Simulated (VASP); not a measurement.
BaCu:

```
Ba Cu
1.0
     0.00000    2.98757    2.98757
     2.98757    0.00000    2.98757
     2.98757    2.98757    0.00000
Ba Cu
1 1
Direct
  0.00000 0.00000 0.00000
  0.50000 0.50000 0.50000
```

The cell was built by a generator and needn't be a form met in nature.

```yaml
Program: VASP 6.6.1
Task: relaxation of cell and atoms
Functional: r2SCAN
Dispersion: D4
Potentials_or_basis: VASP PAW PBE potentials, release 64 (Ba_sv, Cu)
Cutoff: 600 eV
k_mesh: 8 × 8 × 8
Occupations: fermi-dirac, width 0.05 eV
Spin: no spin polarisation
```

At the start: pressure 11.2 GPa; volume 26.67 Å³/atom.

**Question.** How do energy, volume and symmetry change on relaxing?

**Answer.** Over 5 steps the energy falls by 253.1 meV/atom and the volume is 35.67 Å³/atom (+33.8 %); space group Fm-3m (No. 225, to 0.05 Å).

The path:
```csv
step,energy change (eV),largest force (eV/Å),pressure (GPa),volume (Å³)
1,0.0000,0.0000,11.22,53.33
2,-0.5005,0.0000,0.76,69.09
3,-0.5062,0.0000,-0.10,71.75
4,-0.5063,0.0000,0.04,71.34
5,-0.5063,0.0000,0.01,71.34
```

Final structure:
```yaml
crystal:
  lattice:
    - [0.00000, 3.29183, 3.29183]
    - [3.29183, 0.00000, 3.29183]
    - [3.29183, 3.29183, 0.00000]
  atoms:
    - { symbol: Ba, position: [0.00000, 0.00000, 0.00000] }
    - { symbol: Cu, position: [0.50000, 0.50000, 0.50000] }
```

Caveat: the volume moved by over 15 % at a fixed basis, so the end points are rough; the PAW data sets were made with another functional, which shifts forces and pressure a little; pairwise dispersion overbinds metals, which lowers pressure and volume.

Run time: the r2SCAN+D4 cell relaxation behind this (2 atoms in its input) took 10 min on one MPI rank of Intel Xeon Platinum 8375C (Ice Lake). The command was `mpirun -np 1 vasp_std > vasp.out`. The host was shared, so the time is rough.
